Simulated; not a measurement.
# K2SnH6O6: 119Sn Mössbauer parameters

Cell: an entry of the Crystallography Open Database (COD), ions relaxed with PBE at fixed cell.

Space group R-3:H (No. 148); a = 6.5410, c = 12.8130 Å, γ = 120.00°.

```csv
site,Wyckoff,site symmetry,x,y,z
K,6c,3.,0.0000,0.0000,0.2896
Sn,3a,-3.,0.0000,0.0000,0.0000
H,18f,1,0.7701,0.6623,0.4711
O,18f,1,0.8740,0.6302,0.4265
```

One atom of each set is listed; the run and its k-mesh use a cell of 15 atoms with edges of 5.70, 5.70, 5.70 Å.

All values are calculated (DFT, r2SCAN, plane waves and PAW, scalar-relativistic, 500 eV cutoff, Γ-centred 5×5×5 k-points, Fermi–Dirac smearing 0.02 eV), not measured.

Isomer shifts (against SnO₂) follow from the electron density at the nucleus, δ = α(ρ − ρ₀), with α = 0.093 mm s⁻¹ a₀³ and ρ₀ = 183072.84 a₀⁻³ from a line fitted to 8 measured compounds at this level of theory (rms miss 0.14 mm/s). ΔE_Q = ½eQV_zz(1 + η²/3)^½ with Q = -0.132 b for the 23.9 keV state.

Task: Where do the absorption lines lie?

Result: Sn (1 atom a cell): δ = 0.12, |ΔE_Q| = 0.21 mm/s, a doublet too narrow to resolve, seen as one line at 0.12 mm/s.

The largest force is 0.4 eV/Å, so the atoms aren't at the calculated equilibrium and relaxing them would move these values. Without spin–orbit coupling (the program notes it for Sn) the gradients can shift by some per cent, and by up to a factor of two, as the program warns. With these PAW files V_zz is typically within 2 to 3 % of all-electron values, but misses above 10 % occur on Sn. The entry's hydrogen positions were far off; the other atoms hardly move on relaxation.

Cost: the run behind this (15 atoms in its input) needed 48 s of wall time on one thread of Arm Neoverse V1. The command was `dft run input.yaml --threads 1 --pin off --max-ram 2560MiB --backend cpu --events-out ev --progress --plain --runs-dir out`. The host was shared, so the time is rough. The program was a development build.
